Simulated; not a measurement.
# Two states of FePF₂

```
P F Fe
1.0
     3.09539    0.06023   -0.03975
    -1.49553    2.58572   -0.03007
    -1.61137    0.72423    6.39104
P F Fe
1 2 1
Direct
  0.97043 0.99818 0.99739
  0.05393 0.84401 0.31185
  0.88767 0.12004 0.65811
  0.54175 0.56873 0.49584
```

Single point with PBE, with U_eff = 2.25 eV on Fe d (all-electron-ortho-atomic projectors). Cutoff 420 eV, PAW datasets, 7×7×3 (shifted by 0.5, 0, 0 steps) k mesh, fermi-dirac filling (width 0.1 eV).

State A: no moments (no spin polarisation). State B: Fe4 up (collinear spin).

**Question.** Compare the two self-consistent states.

**Answer.** State B is lower by 413.7 meV an atom at zero smearing; in free energy at this smearing B lies -409.7 meV an atom from A.

| state | free energy (meV/atom) | largest moment in a small sphere (μB) | net moment (μB/cell) | gap on mesh (eV) | pressure (GPa) | largest force (eV/Å) |
| --- | --- | --- | --- | --- | --- | --- |
| A | 409.7 | 0.00 | 0.00 | metal | 5.4 | 2.50 |
| B | 0.0 | 2.93 | 3.58 | metal | 14.9 | 2.51 |

Origin: a cell with some sites substituted, so it need not be a known compound. Caveats: another magnetic order, which this cell may not hold, can open a gap; the k mesh is coarse if the cell is a metal; atoms or cell far from equilibrium; odd electron count without spin polarisation, so a magnetic state may lie lower.

Of two timed runs behind this (inputs of 4 atoms), the shorter took 39 s of wall time and the longer 50 s, on one thread (processor not recorded). The program was a development build.
